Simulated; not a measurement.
**FeCuF$_{2}$: reading a single point**

```
Cu Fe F
1.0
     0.83550   -3.01794   -0.05436
     0.05305    1.57887   -2.78273
     5.70331    3.03481   -0.05744
Cu Fe F
1 1 2
Direct
  0.09080 0.04793 0.00306
  0.50182 0.46968 0.50522
  0.07584 0.82659 0.32729
  0.86321 0.08804 0.69771
```

Level: PBEsol, non-collinear spin; 420 eV; 6×6×3 (shifted by 0.5, 0.5, 0 steps) mesh; fermi-dirac occupations (width 0.1 eV); the program, fixed geometry.

Magnetic state (reached from a saved solution, and it need not be the lowest): Fe2 along (-0.88, -0.47, 0.01).

Charges: Bader charges in e: Fe +1.23, Cu +0.37, F -0.80. In the mean Fe gives up most and F takes most.
At the Fermi level: It is a metal, with about 3.6 states/eV a cell as the mean within 0.25 eV of the Fermi level, mostly Fe d (79 %).
Formation energy: -0.69 eV an atom against the elements' usual phases (free molecules for gases, crystals otherwise, with no correction for O₂ or N₂), so it is bound against them; other compounds may still compete. Relaxing would lower it.
Forces: The largest is on F4: 0.75 eV/Å, components (-0.59, -0.46, 0.04). It makes 147° with the line to a nearest neighbour, Cu1 at 1.94 Å, pointing away from it.

Origin: a cell with some sites substituted, so it need not be a known compound. Caveats: semilocal functionals often miss the gap of such magnets; the k mesh is coarse if the cell is a metal.

The run behind this (4 atoms in its input) took 49 s of wall time on 2 threads (processor not recorded). The program was a development build.
